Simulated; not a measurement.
**A sheet of CdBrCl under strain**

A free-standing layer, 3 atoms in a cell of 3.780 × 3.780 Å at 120° (1H type), 3.37 Å between its outer nuclei, built from a prototype, its stability not tested in these runs. The program: PBE+D3(BJ), PAW, 420 eV, 9×9×1 mesh. It is strained by x per cent equally along both axes, atoms relaxed; y is the tensile stress along x per length. The small cell can't ripple, as a free sheet would under compression.

| x (%) | y (N/m) |
| --- | --- |
| -4.0 | -2.65 |
| -2.0 | -1.23 |
| 0.0 | 0.00 |
| 2.0 | 1.06 |
| 4.0 | 1.95 |
| 7.0 | ? |

Q: Fit y = c1 x + c2 x² to the other rows, give the stiffness, and predict the missing row.

A: Least squares on the rows shown. y = 0.5745 x − 0.02184 x². The stiffness C11 + C12 is 100 c1 = 57 N/m, and the parabola would peak at x = 13 %, far outside the rows, so that is no strength. At x = 7.0 the fit asked for gives 2.95 N/m. The run gave 3.04 N/m, so the fit is 0.09 N/m too low, 1.6 % of the span of the series, against an rms of 0.004 N/m on the fitted rows. The row lies outside the fitted range. With a term in x³ added, a fit to the same known rows predicts 3.00 N/m, which recovers part of the miss; the known rows don't hold the rest.

Wall time of the runs with 3 atoms in the input, where recorded: PBE+D3(BJ) cell relaxation, 32 s; PBE+D3(BJ) relaxation (5 runs), 44 to 65 s each. They ran on one thread (processor not recorded). This isn't a like-for-like benchmark. The program was a development build.
